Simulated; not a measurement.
**Hf and Al on the sites of rock salt: ordering energies of HfAl5N6**

Method: DFT PBE, scalar-relativistic, plane waves, PAW. Settings: cutoff 420 eV, Γ-centred meshes spaced at most about 0.3 Å⁻¹, and about 0.25 Å⁻¹ or finer for metals (2π included), Gaussian smearing. No spin polarisation.

Temperature and zero-point effects are left out. Each row is a relaxed arrangement of Hf and Al on shared sites of the rock salt type. The column n gives the unlike atoms among the 12 nearest shared sites, averaged over those sites; energies count from the lowest row.

```
row       space group    source  atoms  n (of 12)  V (Å³/atom)  gap on mesh (eV)  ΔE (meV/atom)
  1   P-3m1 (No. 164)  invented     12       2.00         9.04                 0              0
  2  P4/mmm (No. 123)  invented     12       2.67         9.25                 0              ?
  3     Cmmm (No. 65)  invented     12       4.00         9.27                 0            149
```

The cell of row 2:

```
Hf Al N
1.0
     2.97910    0.00000    0.00000
     0.00000    2.97910    0.00000
     0.00000    0.00000   12.50850
Hf Al N
1 5 6
Direct
  0.00000 0.00000 0.00000
  0.50000 0.50000 0.18146
  0.00000 0.00000 0.34143
  0.50000 0.50000 0.50000
  0.00000 0.00000 0.65857
  0.50000 0.50000 0.81854
  0.00000 0.00000 0.18303
  0.50000 0.50000 0.34101
  0.00000 0.00000 0.50000
  0.50000 0.50000 0.65899
  0.00000 0.00000 0.81697
  0.50000 0.50000 0.00000
```

Q: Take rows 1 and 3 to fix a model with nearest pairs alone, and estimate the missing value.

A: The slope is (149 − 0)/(4.00 − 2.00) = 74.5 meV/atom for each unlike neighbour. At n = 2.67 that gives 0 + (74.5) × (2.67 − 2.00) = 50 meV/atom. The computed value is 68 meV/atom, so the model is off by -18. For this one row the model comes near; strain from unlike sizes and farther pairs are left out.

Spin–orbit coupling, which can matter for Hf, is left out. Only small cells were tried; in real samples the shared sites are often disordered. Some types were kept out of the candidates beforehand, so the set may lack a known form.

Run times: 3 of the runs behind this (PBE cell relaxation; inputs of 12 atoms) took 3.4 to 15 min of wall time each, on one thread of Intel Xeon at 2.5 GHz (Skylake/Cascade Lake). Launch command: `dft run input.yaml --threads 1 --pin off --max-ram 2560MiB --backend cpu --events-out ev --progress --plain --runs-dir out`. The hosts were shared with other jobs. The program was a development build.
